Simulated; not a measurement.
**Li started on a B site and an As vacancy, 5.20 Å apart on the ideal sites in zincblende BAs, 63 atoms, charge +1**

All numbers come from an electronic-structure code (PAW, plane waves, no spin–orbit coupling) at the single k point (¼, ¼, ¼) without its symmetry partners. The atoms were relaxed with PBEsol in a fixed cell; other functionals are single points on those atoms unless said otherwise. The valence top and gap of the host come from its small cell on a dense mesh, with the band extrema sought between the mesh points, lined up by the mean potential, PBEsol gap 1.08 eV, r²SCAN gap 1.36 eV. The charge correction uses an assumed dielectric constant of 9.8.

Relaxed structure:

```
B Li As
1.0
     9.53576    0.00000    0.00000
     0.00000    9.53576    0.00000
     0.00000    0.00000    9.53576
B Li As
31 1 31
Direct
  0.00036 0.00026 0.00066
  0.00348 0.00376 0.50390
  0.99935 0.50181 0.00170
  0.00023 0.50053 0.49916
  0.50215 0.99943 0.00187
  0.50065 0.00007 0.49924
  0.50023 0.49987 0.99916
  0.24871 0.24853 0.00020
  0.24945 0.24929 0.49314
  0.25166 0.74864 0.99901
  0.25327 0.74674 0.50164
  0.74874 0.25134 0.99930
  0.74629 0.25368 0.50228
  0.75173 0.75143 0.99968
  0.75623 0.75583 0.50196
  0.25118 0.99920 0.24931
  0.25892 0.98746 0.75826
  0.24850 0.49905 0.24688
  0.24591 0.49777 0.75322
  0.75120 0.00148 0.25228
  0.74987 0.00044 0.74968
  0.75165 0.50268 0.24828
  0.75246 0.50424 0.75277
  0.99909 0.25130 0.24950
  0.98806 0.25847 0.75809
  0.00143 0.75115 0.25196
  0.00076 0.74946 0.74950
  0.49918 0.24919 0.24788
  0.49767 0.24494 0.75393
  0.50248 0.75245 0.24718
  0.50496 0.75179 0.75230
  0.48548 0.49462 0.52140
  0.12494 0.12502 0.12537
  0.12342 0.62604 0.12388
  0.12583 0.62360 0.62446
  0.62592 0.12399 0.12464
  0.62383 0.12540 0.62477
  0.62628 0.62621 0.12226
  0.63644 0.63482 0.62870
  0.37450 0.37442 0.12259
  0.34935 0.34792 0.63875
  0.37555 0.87628 0.12233
  0.37684 0.87445 0.62355
  0.87584 0.37546 0.12280
  0.87499 0.37641 0.62366
  0.87586 0.87598 0.12601
  0.88215 0.88186 0.62633
  0.37415 0.12287 0.37546
  0.37416 0.12221 0.87729
  0.36912 0.63178 0.35869
  0.37649 0.62399 0.87236
  0.87837 0.12749 0.37671
  0.87492 0.12334 0.87404
  0.87607 0.62726 0.37605
  0.87745 0.62562 0.87634
  0.12303 0.37408 0.37553
  0.12288 0.37398 0.87693
  0.12708 0.87859 0.37645
  0.12340 0.87475 0.87386
  0.63021 0.37095 0.36187
  0.62417 0.37597 0.87254
  0.62731 0.87577 0.37621
  0.62588 0.87723 0.87645
```

Chemical potentials μ are those of reference phases of the elements at zero temperature by the same functional (the usual solids, diamond for C, grey Sn, and the molecules H2, N2, O2, F2, Cl2, Br2 and S8).

| functional | E(defect) − E(host) − Σ nμ + q·E_VBM (eV) | monopole (eV) | alignment (eV) | formation energy at E_F = VBM (eV) | moment (μB) | wall time, shared host |
| --- | --- | --- | --- | --- | --- | --- |
| PBEsol | 7.49 | 0.22 | -0.47 | 7.24 | 0 (no spin) | 38 s on NVIDIA H100 (relaxation) |

Estimate the formation energy and moment that r²SCAN gives on these atoms.

7.57 eV at E_F = VBM (7.82 eV before the monopole term 0.22 eV and the alignment -0.47 eV), moment 0 (no spin).

How does the monopole term follow by hand for this cubic cell?

q²·α·e²/(4πε₀)/(2εL) with the Madelung constant α = 2.837 and e²/4πε₀ = 14.40 eV·Å: 1 × 2.837 × 14.40 / (2 × 9.8 × 9.536) = 0.22 eV.

r²SCAN one-electron levels near the gap (the ten most localised at most), from the host's valence top, not corrected for the charge's images:

```tsv
level (eV)	spin	filling	atoms sharing it	element of the atom with most weight
-0.25	both	2.00	17.6	As
-0.03	both	0.00	17.3	As
0.80	both	0.00	8.0	B
1.16	both	0.00	7.2	B
1.64	both	0.00	8.4	B
```

The charge may sit partly in a band of the host, at the cell's one k point and not at the band edge; then the formation energy is too high and the charge correction doesn't apply as it stands.

The runs had no spin polarisation though PBEsol leaves holes or close levels at the Fermi level; a state of higher spin may be lower.

All elements are taken at their own reference at once; growth conditions shift these energies, within the limits that competing phases set.

One k point and a cell of this size can leave errors of several tenths of an eV in such numbers.
